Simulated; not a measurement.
**Structure search for Li2Y2Sn**

All numbers below come from an electronic-structure code, DFT PBE, scalar-relativistic, plane waves, PAW. Settings: cutoff 420 eV, Γ-centred meshes spaced at most about 0.3 Å⁻¹, and about 0.25 Å⁻¹ or finer for metals (2π included), Gaussian smearing. No spin polarisation.

Energies over the elements count from the elements' standard structures at the same level, with no fitted energy shifts. The references include grey tin.

All energies are static (0 K, no zero-point motion). Larger cells and other orderings weren't all tried, so the list isn't exhaustive.

Invented guesses were relaxed alike, and ends that match in structure were merged. ΔE counts from the first row. Coordination counts all near atoms (those within 1.25 times the shortest distance at each site; a plus sign parts nearer from farther groups; a slash parts the counts of unlike sites).

```
#            reached from  type and space group  atoms  Å³/atom               coordination  ΔE (meV/atom)  gap on mesh (eV)
1  Tb2CdCu2 type (P4/mbm)      P4/mbm (No. 127)     10     23.4           Li 5, Y 15, Sn 4              0              0.00
2     Y2InNi2 type (Cmmm)         Cmmm (No. 65)      5     24.4        Li 2+7, Y 13, Sn 12             55              0.00
3    Mg2ZnSb2 type (P3m1)        P3m1 (No. 156)      5     25.3      Li 11, Y 8/3+6, Sn 11            100              0.00
4             random cell      P4/mmm (No. 123)      5     25.3       Li 4, Y 12+1, Sn 8+4            140              0.00
5             random cell       P-6m2 (No. 187)      5     27.5  Li 6+2/3+6, Y 9+1, Sn 3+6            167              0.00
```

The lowest: Space group P4/mbm (No. 127), tetragonal, a = 7.042 Å, c = 4.724 Å. Around Li lie 1 Li at 2.56 Å, 2 Sn at 2.77 Å, 2 Y at 3.01 Å and 4 Y at 3.25 Å; Y has 2 Li at 3.01 Å, 4 Li at 3.25 Å, 4 Sn at 3.49 Å and 5 Y at 3.64–3.66 Å; Sn has 4 Li at 2.77 Å and 8 Y at 3.49 Å. Its energy over the elements is −0.28 eV/atom. Whether it is stable depends on the other phases of the system, which aren't compared here. An observed structure of this formula, if there is one, may be missing.

```yaml
crystal:
  lattice:
    - [7.04155, 0.00000, 0.00000]
    - [0.00000, 7.04155, 0.00000]
    - [0.00000, 0.00000, 4.72415]
  atoms:
    - { symbol: Li, position: [0.12831, 0.62831, 0.00000] }
    - { symbol: Li, position: [0.87169, 0.37169, 0.00000] }
    - { symbol: Li, position: [0.62831, 0.87169, 0.00000] }
    - { symbol: Li, position: [0.37169, 0.12831, 0.00000] }
    - { symbol: Y, position: [0.68384, 0.18384, 0.50000] }
    - { symbol: Y, position: [0.31616, 0.81616, 0.50000] }
    - { symbol: Y, position: [0.18384, 0.31616, 0.50000] }
    - { symbol: Y, position: [0.81616, 0.68384, 0.50000] }
    - { symbol: Sn, position: [0.00000, 0.00000, 0.00000] }
    - { symbol: Sn, position: [0.50000, 0.50000, 0.00000] }
```

The second: Space group Cmmm (No. 65), orthorhombic, a = 4.528 Å, b = 15.296 Å, c = 3.517 Å. Around Li lie 2 Li at 2.70 Å, 1 Sn at 3.09 Å, 6 Y at 3.19–3.37 Å and 2 Li at 3.52 Å; Y has 6 Li at 3.19–3.37 Å, 4 Sn at 3.33 Å and 3 Y at 3.37–3.52 Å; Sn has 2 Li at 3.09 Å, 8 Y at 3.33 Å and 2 Sn at 3.52 Å. Counting all near atoms, the first has Li 5, Y 15, Sn 4 and the second has Li 2+7, Y 13, Sn 12. Cells relaxed within their symmetry can be saddle points. Some candidate types were left out of the draw beforehand, so a known form may be missing.
